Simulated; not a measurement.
System: EuCl2, 6 atoms in the cell.

```
Eu Cl
1.0
     4.92146    0.00000    0.00000
     0.00000    4.92146    0.00000
     0.00000    0.00000    6.96000
Eu Cl
2 4
Direct
  0.00000 0.00000 0.00000
  0.50000 0.50000 0.50000
  0.00000 0.50000 0.25000
  0.50000 0.00000 0.25000
  0.00000 0.50000 0.75000
  0.50000 0.00000 0.75000
```

Computed with a development build, PBE, plane waves, PAW datasets (generated soft set 1).

Cutoff 420 eV; k-mesh 4×4×3 Γ-centred; fixed occupations; starting moments Eu1 7, Eu2 -7 μB; no spin–orbit coupling.

Task: How large is the gap on this mesh, is it direct, and where do the band edges lie (fractions of the reciprocal vectors of this cell)?

Result: 1.18 eV, indirect from (-0.500, -0.500, 0.000) to (0.000, 0.000, 0.000); the smallest direct gap is 1.22 eV.

Task: List the levels near the gap for spin up at (0.000, 0.000, 0.000), (0.000, 0.000, 0.333), (0.000, 0.250, 0.000), (0.000, -0.500, 0.000), (0.250, 0.250, 0.000), (-0.500, -0.500, 0.000), in eV from the top of the valence band (v1 is the highest filled band, c1 the lowest empty one).

Result: 
| k | v4 | v3 | v2 | v1 | c1 | c2 | c3 |
| --- | --- | --- | --- | --- | --- | --- | --- |
| (0.000, 0.000, 0.000) | -0.08 | -0.08 | -0.08 | -0.04 | 1.18 | 1.36 | 1.77 |
| (0.000, 0.000, 0.333) | -0.09 | -0.08 | -0.08 | -0.05 | 1.44 | 1.95 | 2.01 |
| (0.000, 0.250, 0.000) | -0.12 | -0.10 | -0.08 | -0.04 | 1.63 | 2.05 | 2.08 |
| (0.000, -0.500, 0.000) | -0.12 | -0.12 | -0.08 | -0.04 | 1.78 | 2.30 | 2.40 |
| (0.250, 0.250, 0.000) | -0.12 | -0.11 | -0.11 | -0.03 | 1.78 | 1.91 | 2.58 |
| (-0.500, -0.500, 0.000) | -0.12 | -0.12 | -0.10 | 0.00 | 1.25 | 1.34 | 2.74 |

Task: List the levels near the gap for spin down at (0.000, 0.000, 0.000), (0.000, 0.000, 0.333), (0.000, 0.250, 0.000), (0.000, -0.500, 0.000), (0.250, 0.250, 0.000), (-0.500, -0.500, 0.000), in eV from the top of the valence band (v1 is the highest filled band, c1 the lowest empty one).

Result: 
| k | v4 | v3 | v2 | v1 | c1 | c2 | c3 |
| --- | --- | --- | --- | --- | --- | --- | --- |
| (0.000, 0.000, 0.000) | -0.08 | -0.08 | -0.08 | -0.04 | 1.18 | 1.36 | 1.77 |
| (0.000, 0.000, 0.333) | -0.09 | -0.08 | -0.08 | -0.05 | 1.44 | 1.95 | 2.01 |
| (0.000, 0.250, 0.000) | -0.12 | -0.10 | -0.08 | -0.04 | 1.63 | 2.05 | 2.08 |
| (0.000, -0.500, 0.000) | -0.12 | -0.12 | -0.08 | -0.04 | 1.78 | 2.30 | 2.40 |
| (0.250, 0.250, 0.000) | -0.12 | -0.11 | -0.11 | -0.03 | 1.78 | 1.91 | 2.58 |
| (-0.500, -0.500, 0.000) | -0.12 | -0.12 | -0.10 | 0.00 | 1.25 | 1.34 | 2.74 |

A gap read on the mesh is an upper bound of this method's gap, since the mesh can miss a band edge. The cell is a model and need not be the structure known for this compound. The k-mesh is modest, so these values aren't fully converged in k. Spin–orbit coupling is left out; with heavy elements it can shift the gap and split levels by tenths of an eV. With an open f shell the self-consistent state may not be the lowest one. Semilocal functionals give gaps that mostly lie well below measured ones.
